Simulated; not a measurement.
CdPdF₆, a strained cell with displaced atoms

```
F Cd Pd
1.0
     5.12946   -0.05656    0.05172
    -2.53223    1.57053    4.75282
     2.61371   -4.50626   -0.01962
F Cd Pd
6 1 1
Direct
  0.25289 0.74813 0.86966
  0.89153 0.74838 0.59695
  0.57608 0.76849 0.24289
  0.73729 0.24047 0.02486
  0.10077 0.28536 0.43641
  0.42188 0.24736 0.76642
  0.45280 0.47786 0.48892
  0.96752 0.98405 0.00531
```

Level: PBE, collinear spin; 420 eV; 4×4×4 (shifted by 0.5, 0, 0.5 steps) mesh; fermi-dirac occupations (width 0.1 eV); the program, fixed geometry.

The state carries no moments; the state need not be the lowest.

Problem. Describe some of the short contacts.

Solution. F–Cd at 1.73 Å: least valence density 1.40 e/Å³ and ELF 0.22 there. F–Pd at 1.93 Å: least valence density 0.85 e/Å³ and ELF 0.22 there. F–F at 2.60 Å: least valence density 0.08 e/Å³ and ELF 0.02 there, a closed-shell (ionic or weak) contact. These are pseudo-fields; inside the PAW spheres they differ from the all-electron ones.

Problem. What is the formation energy?

Solution. -1.18 eV an atom against the elements' usual phases (free molecules for gases, crystals otherwise, with no correction for O₂ or N₂), so it is bound against them; other compounds may still compete. Relaxing would lower it.

Problem. Which element gives electrons and which takes them?

Solution. Bader charges in e: Cd +1.62, Pd +1.59, F -0.56 to -0.51. In the mean Cd gives up most and F takes most.

Problem. What is the band gap?

Solution. The gap on the k mesh is 0.61 eV; the mesh may miss the band edges, so the true gap of this level can be smaller.

Problem. Which atom feels the largest force, and which way?

Solution. The largest is on F5: 11.25 eV/Å, components (-9.02, 1.05, -6.64). It makes 172° with the line to a nearest neighbour, Cd7 at 1.73 Å, pointing away from it.

Problem. What is the character of the valence top and the conduction bottom?

Solution. Within 0.7 eV of the edges, the states project mainly on F p (63 %) and Pd d (27 %) below the gap and on F p (48 %) and Pd d (45 %) above it.

Problem. Is the cell too large or too small?

Solution. The pressure is 7.1 GPa (compression positive), so with the atoms held at these fractions the cell would first expand; the forces are large, so a full relaxation may end otherwise. The principal stresses -3.0, 5.8, 18.4 GPa differ, so its shape would change too.

Origin: a strained cell with displaced atoms, so it need not be a known compound. Caveats: an odd or shifted mesh can miss the band edges, so this level's true gap may be smaller; atoms or cell far from equilibrium.

Timing: the run behind this (8 atoms in its input) took 2.3 min (wall time) on one thread (processor not recorded). The program was a development build.
